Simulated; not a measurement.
# Stability checks on a candidate for V2N

It was reached by relaxing an invented guess, and it needn't be the stable form of this composition.

These are results of DFT PBE, scalar-relativistic, plane waves, PAW, not measurements. Settings of the last relaxation (3-atom cell): 420 eV, 18×18×10 k points, Gaussian smearing of 0.10 eV, no spin polarisation.

```
V N
1.0
     2.88185    0.00000    0.00000
    -1.44092    2.49575    0.00000
     0.00000    0.00000    4.42192
V N
2 1
Direct
  0.66667 0.33333 0.24929
  0.33333 0.66667 0.75071
  0.00000 0.00000 0.00000
```

Formation energies are uncorrected and refer to the elements' standard structures at the same level (N₂ as a molecule).

**Question.** These tests were run: energy against the elements; phonons at Γ. What do they show?

**Answer.**

```csv
test,result
energy against the elements,−0.91 eV/atom
phonons at Γ,lowest optical mode 213 cm⁻¹
```

It fails none of these tests. Whether a mixture of other phases lies lower isn't tested here. Phonons away from Γ weren't computed.

Trial moments died out on the coarse mesh, so the last step has no spin; another magnetic start might hold. The run for the phonons used an 18×18×10 k mesh and Fermi–Dirac smearing of 0.15 eV.

Wall time of the runs, where recorded: PBE single point (3 runs, 3 atoms), 1.9 to 7 s each; PBE cell relaxation (3 atoms), 44 s; PBE phonon run, 7.9 min. They ran on one thread of Intel Xeon Platinum 8259CL (Skylake/Cascade Lake). This isn't a like-for-like benchmark. The hosts were shared, and the program was a development build.
